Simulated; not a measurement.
Computed with an electronic-structure code, DFT PBE, scalar-relativistic, plane waves, PAW. Each cell gets a short relaxation within its symmetry: 420 eV, a coarse mesh through Γ, smearing of 0.2 eV, at most 16 steps to 0.08 eV/Å and 0.8 GPa. No spin polarisation. Energies are free energies per atom, good to about 0.1 eV/atom between metallic cells, end volumes are rough, and groups of ends are read at 0.1 Å.

Two unrelaxed guesses for Bi2Pb3:

A.

```xyz
5
Lattice="5.5752 0.0000 0.0000 0.0000 5.5752 0.0000 0.0000 0.0000 5.5752" Properties=species:S:1:pos:R:3 pbc="T T T"
Bi    0.0000    0.0000    0.0000
Bi    2.7876    2.7876    2.7876
Pb    2.7876    0.0000    0.0000
Pb    0.0000    2.7876    0.0000
Pb    0.0000    0.0000    2.7876
```

B.

```xyz
5
Lattice="5.2438 0.0000 0.0000 -2.6219 4.5413 0.0000 0.0000 0.0000 6.5925" Properties=species:S:1:pos:R:3 pbc="T T T"
Bi    0.0000    3.0275    3.2963
Bi    2.6219    1.5138    3.2963
Pb    2.6219    0.0000    0.0000
Pb   -1.3110    2.2706    0.0000
Pb    1.3110    2.2706    0.0000
```

Task: Which is lower as given, and which after relaxing?

Result: As given, A is lower by 0.51 eV/atom. Relaxed, B is lower by 0.35 eV/atom, so the order turns round. A goes from Pm-3m at 34.7 Å³/atom to Pm-3m at 44.2 Å³/atom and gains 0.28 eV/atom. B goes from P6/mmm at 31.4 Å³/atom to P6/mmm at 41.5 Å³/atom and gains 1.14 eV/atom. The closest pair in A goes from Bi–Pb at 2.79 Å to Bi–Pb at 3.02 Å. The closest pair in B goes from Pb–Pb at 2.62 Å to Pb–Pb at 3.11 Å. At the end: counting all near atoms (those within 1.25 times the shortest distance at each site; a plus sign parts nearer from farther groups; a slash parts the counts of unlike sites), A has Bi 6/12+8, Pb 2 and B has Bi 9, Pb 4+4. The lowest end among all the guesses of this search lies 0.15 eV/atom under the better of the two.

These runs have no spin–orbit coupling, which can matter for Bi and Pb.

Of two of the runs behind this (PBE cell relaxation; inputs of 5 atoms), the shorter took 12 s of wall time and the longer 21 s, on one thread of Intel Xeon Platinum 8375C (Ice Lake). Launch command: `dft run input.yaml --threads 1 --pin off --max-ram 2560MiB --backend cpu --events-out ev --progress --plain --runs-dir out`. The hosts were shared, so the times are rough. The program was a development build.
